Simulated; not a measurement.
## Strain and the gap of KCdF₃ (cubic perovskite)

KCdF₃, cubic perovskite, relaxed with r2SCAN in a PAW code. The symmetry is Pm-3m (No. 221, cubic); a = 4.386 Å in the conventional setting, 16.87 Å³ an atom. K has 12 F at 3.10 Å; Cd has 6 F at 2.19 Å; F has 2 Cd at 2.19 Å and 4 K at 3.10 Å.

The axes x, y and z are those of this cell:
```
CELL_PARAMETERS angstrom
4.38571 0.00000 0.00000
0.00000 4.38571 0.00000
0.00000 0.00000 4.38571
ATOMIC_POSITIONS crystal
K 0.00000 0.00000 0.00000
Cd 0.50000 0.50000 0.50000
F 0.50000 0.50000 0.00000
F 0.50000 0.00000 0.50000
F 0.00000 0.50000 0.50000
```

Unstrained: PBE gives an indirect gap of 3.121 eV, from R to Γ; the least direct gap is 4.883 eV at Γ. With r2SCAN the valence top lies at R and the conduction bottom at Γ, 3.836 eV higher; the smallest vertical gap, at Γ, is 5.692 eV. The HSE06 gap is indirect, 5.110 eV (R to Γ), below the direct gap of 7.067 eV at Γ. Meshes: PBE 6×6×6, r2SCAN 6×6×6, HSE06 4×4×4. Strains are changes of length per length. After each strain the atoms were relaxed again with r2SCAN within the symmetry that the strain leaves, so tilts or polar shifts that break it weren't tested; points keep the names that they have in the unstrained zone. Spin-unpolarised throughout. Whether this structure exists isn't addressed.

Changes of the least gap in eV (an overlap counts as a negative gap):
```
                                                      strain  volume change (%)  space group     PBE  r2SCAN   HSE06  energy rise, r2SCAN (meV/atom)
                                     uniaxial -1.0 % along z               -1.0       P4/mmm  -0.026  -0.029  -0.027                             0.7
                                     uniaxial +4.0 % along x               +4.0       P4/mmm  -0.127  -0.133  -0.143                             9.3
epitaxial -1.0 % in the xy plane, free normal strain +0.55 %               -1.5       P4/mmm  -0.043  -0.047  -0.044                             1.6
epitaxial +0.5 % in the xy plane, free normal strain -0.28 %               +0.7       P4/mmm  -0.027  -0.028  -0.029                             0.4
```

Uniaxial -1.0 % along z, other directions held. HSE06: the gap goes from 5.110 to 5.083 eV (-0.027 eV). Stress change with r2SCAN, compression positive: xx +0.35, yy +0.35, zz +1.36 GPa.

Uniaxial +4.0 % along x, other directions held. HSE06: the gap goes from 5.110 to 4.967 eV (-0.143 eV). Stress change with r2SCAN, compression positive: xx -4.11, yy -1.22, zz -1.22 GPa.

Epitaxial -1.0 % in the xy plane, free normal strain +0.55 %. HSE06: the gap goes from 5.110 to 5.066 eV (-0.044 eV). Stress change with r2SCAN, compression positive: xx +1.54, yy +1.54, zz 0.00 GPa.

Epitaxial +0.5 % in the xy plane, free normal strain -0.28 %. HSE06: the gap goes from 5.110 to 5.081 eV (-0.029 eV). Stress change with r2SCAN, compression positive: xx -0.70, yy -0.70, zz +0.02 GPa.

The runs are scalar-relativistic, without spin-orbit coupling.

The meshes of the hybrids are coarse, so their gaps aren't converged to the digits shown.

Wall times with 5 atoms in the input: PBE single point (5 runs), 7.5 to 11 s each; r2SCAN single point (5 runs), 16 to 19 s each; HSE06 single point (5 runs), 2.4 to 4.5 min each. They ran on 2 threads (processor not recorded). The times give a sense of scale, and aren't a controlled comparison. The program was a development build.
